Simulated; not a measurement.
## GeSe under changes of volume

One of the cells (31.971 Å³/atom); the others are scaled copies at fixed shape and fractional positions:

```
Ge Se
1.0
     0.00000    3.17383    3.17383
     3.17383    0.00000    3.17383
     3.17383    3.17383    0.00000
Ge Se
1 1
Cartesian
  0.0000 0.0000 0.0000
  4.7607 4.7607 4.7607
```

The cell was built by a generator and needn't be a form met in nature.

```yaml
Program: an electronic-structure code
Functional: PBE
Potentials_or_basis: built-in PAW
Cutoff: "420 eV (not typed: the program's choice for these potentials)"
k_mesh: 7 × 7 × 7
Occupations: fermi-dirac, width 0.05 eV
Spin: no spin polarisation
```

| volume (Å³/atom) | energy over the lowest point (meV/atom) | pressure (GPa) |
| --- | --- | --- |
| 30.052 | ? | ? |
| 30.692 | 6.68 | 1.6 |
| 31.331 | 1.80 | 0.8 |
| 31.971 | 0.00 | 0.0 |
| 32.610 | 1.08 | -0.6 |
| 33.249 | 4.83 | -1.3 |
| 33.889 | 11.01 | -1.9 |

Task: What does the run at 30.052 Å³/atom give?

Result: Energy over the lowest point 14.82 meV/atom; pressure 2.4 GPa.

Worked out: A Birch-Murnaghan fit of order 3 (a polynomial in V^(-2/3)) to the other rows has its minimum at 32.04 Å³/atom with B0 = V·E''(V) = 36 GPa and B' = 2.9. It gives 14.94 meV/atom at 30.052 Å³/atom, against the run's 14.82, and -dE/dV = 2.5 GPa, against 2.4.

Energies are extrapolated to zero smearing.

Cost: 7 timed runs behind this (PBE single point; inputs of 2 atoms) took 1.3 to 2.1 s of wall time each (median 1.4 s), on one thread of Intel Xeon at 2.3 GHz. Launch command: `dft run input.yaml --threads 1 --pin off --max-ram 3584MiB --backend cpu --events-out ev --progress --plain --runs-dir out`. The hosts were shared, and the program was a development build.
